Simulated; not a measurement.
# SiTe2: vibrational free energy, entropy and heat capacity

Method: DFT PBE+D3(BJ), scalar-relativistic, plane waves, PAW. Plane waves to 420 eV; Γ-centred k mesh 12×12×12; Fermi-Dirac smearing of 0.15 eV. No spin polarisation. Phonons by linear response, acoustic sum rule imposed.

Equilibrium structure at this level:
```
Si Te
1.0
     1.89268    1.09274    6.25624
    -1.89268    1.09274    6.25624
     0.00000   -2.18548    6.25624
Si Te
1 2
Direct
  0.50000 0.50000 0.50000
  0.25295 0.25295 0.25295
  0.74705 0.74705 0.74705
```

The cell was found from a structure generator's guess, not taken from experiment. In a metal, frequencies and elastic constants depend on the k mesh and the smearing, soft modes and shear constants most. Some empty bands missed the eigensolver's threshold. Spin–orbit coupling is left out, which matters for heavy elements. The q mesh is coarse, so values between its points are rough.

Force constants from linear response on a 2×2×2 q mesh, interpolated to a fine mesh.

Phonon density of states, in bins of 5 cm⁻¹:
(bin centre (cm⁻¹), share of modes (%)): (2.5, 0.0), (7.5, 0.0), (12.5, 0.1), (17.5, 0.2), (22.5, 0.4), (27.5, 1.0), (32.5, 1.6), (37.5, 1.5), (42.5, 1.7), (47.5, 2.1), (52.5, 3.0), (57.5, 3.2), (62.5, 3.1), (67.5, 2.6), (72.5, 2.0), (77.5, 2.5), (82.5, 4.7), (87.5, 6.8), (92.5, 5.2), (97.5, 4.4), (102.5, 4.0), (107.5, 5.4), (112.5, 2.9), (117.5, 5.3), (122.5, 2.3), (127.5, 0.6), (132.5, 0.0), (137.5, 0.0), (142.5, 0.0), (147.5, 0.0), (152.5, 0.0), (157.5, 0.0), (162.5, 0.0), (167.5, 0.0), (172.5, 0.0), (177.5, 0.0), (182.5, 0.0), (187.5, 0.0), (192.5, 0.0), (197.5, 0.0), (202.5, 0.1), (207.5, 1.1), (212.5, 2.8), (217.5, 5.0), (222.5, 3.7), (227.5, 1.4), (232.5, 1.4), (237.5, 1.7), (242.5, 2.2), (247.5, 2.1), (252.5, 0.8), (257.5, 0.2), (262.5, 0.7), (267.5, 1.7), (272.5, 2.1), (277.5, 2.1), (282.5, 1.7), (287.5, 1.2), (292.5, 0.8), (297.5, 0.4), (302.5, 0.3), (307.5, 0.1)

(1) How much zero-point energy does an atom carry?

(2) How large are the vibrational entropy and heat capacity at 300 K?

(3) Tabulate them against temperature.

Answers

(1) 25.5 meV.

(2) S = 4.87 k_B and C_V = 2.86 k_B per atom, 95 % of the Dulong–Petit value.

(3)
```tsv
T (K)	F_vib (meV/atom)	S (k_B/atom)	C_V (k_B/atom)
100	18.1	2.03	2.15
200	-7.4	3.74	2.71
300	-44.8	4.87	2.86
400	-90.5	5.71	2.92
500	-142.6	6.36	2.95
600	-199.8	6.90	2.96
700	-261.3	7.36	2.97
800	-326.4	7.76	2.98
900	-394.8	8.11	2.98
1000	-466.1	8.42	2.99
```

The PBE+D3(BJ) phonon run behind this took 8.3 min of wall time on 4 threads of Intel Xeon 6975P-C (Granite Rapids), with a peak memory of 3.7 GiB. Launch command: `dft run input.yaml --threads 4 --pin off --max-ram 8192MiB --backend cpu --events-out ev --progress --plain --runs-dir out`. The host was shared, and the program was a development build.
